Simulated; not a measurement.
## Calculated coordination and Ti-47 quadrupole coupling for TiO at a changed volume

Cell: a COD entry, relaxed with PBE at fixed cell and then changed (volume scaled by 0.98, ions relaxed).

```cif
data_TiO
_symmetry_space_group_name_H-M 'C2/m'
_symmetry_Int_Tables_number 12
_cell_length_a 9.2773
_cell_length_b 4.1142
_cell_length_c 5.8157
_cell_angle_alpha 90.000
_cell_angle_beta 107.530
_cell_angle_gamma 90.000
loop_
_atom_site_label
_atom_site_type_symbol
_atom_site_symmetry_multiplicity
_atom_site_Wyckoff_symbol
_atom_site_fract_x
_atom_site_fract_y
_atom_site_fract_z
Ti1 Ti 2 c 0.0000 0.0000 0.5000
Ti2 Ti 4 i 0.3385 0.0000 0.1742
Ti4 Ti 4 i 0.3507 0.0000 0.6746
O6 O 4 i 0.1707 0.0000 0.3426
O8 O 4 i 0.1721 0.0000 0.8323
O10 O 2 b 0.5000 0.0000 0.0000
```

One atom of each set is listed; the run and its k-mesh use a cell of 10 atoms with edges of 5.07, 5.07, 5.82 Å.

Level of theory: DFT, PBE, plane waves and PAW, scalar-relativistic, collinear spin, 420 eV cutoff, Γ-centred 10×10×7 k-points, Fermi–Dirac smearing 0.05 eV. Start moments as typed (μB): 2 on each Ti, none on the rest.

Q(Ti-47) = 302.0 mb.

Q: Rank these Ti sites by |C_Q|, smallest first.
A. Ti4: 5 O at 1.98–2.14 Å
B. Ti1: 4 O at 2.05–2.10 Å
C. Ti2: 5 O at 2.05–2.12 Å

A: C (16.0 MHz, η = 0.20), A (23.6 MHz, η = 0.25), B (49.6 MHz, η = 0.45).

With no gap above 0.1 eV, as in a metal, the gradients converge slowly in k; expect changes of a tenth or more on a denser mesh. Semilocal functionals can leave a metal where correlation in the d or f shell opens a gap in the real compound, and that would change the values at and beside Ti. At this changed cell the PBE pressure is 5 GPa. The start moments die out, and the run ends without spin.

Timing: the run behind this (10 atoms in its input) took 99 s (wall time) on 4 threads of Intel Xeon 6975P-C (Granite Rapids), with a peak memory of 2.2 GiB. Command: `dft run input.yaml --threads 4 --pin off --max-ram 8192MiB --backend cpu --events-out ev --progress --plain --runs-dir out`. The host was shared with other jobs. The program was a development build.
